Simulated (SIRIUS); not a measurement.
## PtRh: equation of state with PBE

PtRh:

```
CELL_PARAMETERS angstrom
0.00000 2.58333 2.58333
2.58333 0.00000 2.58333
2.58333 2.58333 0.00000
ATOMIC_POSITIONS crystal
Rh 0.50000 0.50000 0.50000
Pt 0.00000 0.00000 0.00000
```

The cell was built by a generator and needn't be a form met in nature.

```
Program             : SIRIUS 7.10.0
Task                : equation of state
Functional          : PBE
Potentials or basis : PseudoDojo 0.4.1 PBE standard (scalar relativistic)
Cutoff              : 1202 eV
Density cutoff      : 4809 eV
k mesh              : 9 × 9 × 9
Occupations         : fermi-dirac, width 0.05 eV
Spin                : no spin polarisation
```

The equilibrium volume is 17.25 Å³/atom, the bulk modulus is 184 GPa and the pressure derivative of the bulk modulus is 5.2.

Energy against volume, from the lowest point:
```tsv
volume (Å³/atom)	energy (meV/atom)
16.206	41.49
16.550	17.84
16.895	4.41
17.240	0.00
17.585	3.55
17.930	14.14
18.275	30.93
```

All runs of the series together: 11 min on 1 thread of Arm Neoverse V1 (shared host).

Spin-orbit coupling is left out, which matters for the levels of Pt.
